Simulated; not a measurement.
Is this NaRh₃ structure a true minimum?

These are results of an electronic-structure code, DFT PBE, scalar-relativistic, plane waves, PAW, not measurements. Cutoff 420 eV; k points 12×12×12 on the computed 4-atom cell (Γ-centred); Gaussian smearing, width 0.10 eV; no spin polarisation.

The cell below (4 atoms, Pm-3m (No. 221)) is relaxed within its symmetry. It is a trial structure, and others of NaRh₃ can lie lower.

```
CELL_PARAMETERS angstrom
3.90987 0.00000 0.00000
0.00000 3.90987 0.00000
0.00000 0.00000 3.90987
ATOMIC_POSITIONS crystal
Na 0.00000 0.00000 0.00000
Rh 0.00000 0.50000 0.50000
Rh 0.50000 0.00000 0.50000
Rh 0.50000 0.50000 0.00000
```

For the test a repeat of it with 8 atoms was strained at random by about 1.5 %, the atoms were moved at random (σ = 0.10 Å), and all was relaxed without symmetry on a coarse k mesh with 0.1 eV smearing.

For metals, differences of a few meV/atom aren't resolved.

(1) Is the structure stable against such a distortion?

Results:

(1) It returns to Pm-3m (No. 221), within 1 meV/atom of the start's energy. So it is a local minimum, stable against the distortions that fit this cell and this draw; softer or longer ones aren't excluded.

Cost: 3 runs of about 9 core-minutes in all, on Intel Xeon Platinum 8259CL (Skylake/Cascade Lake) (shared hosts).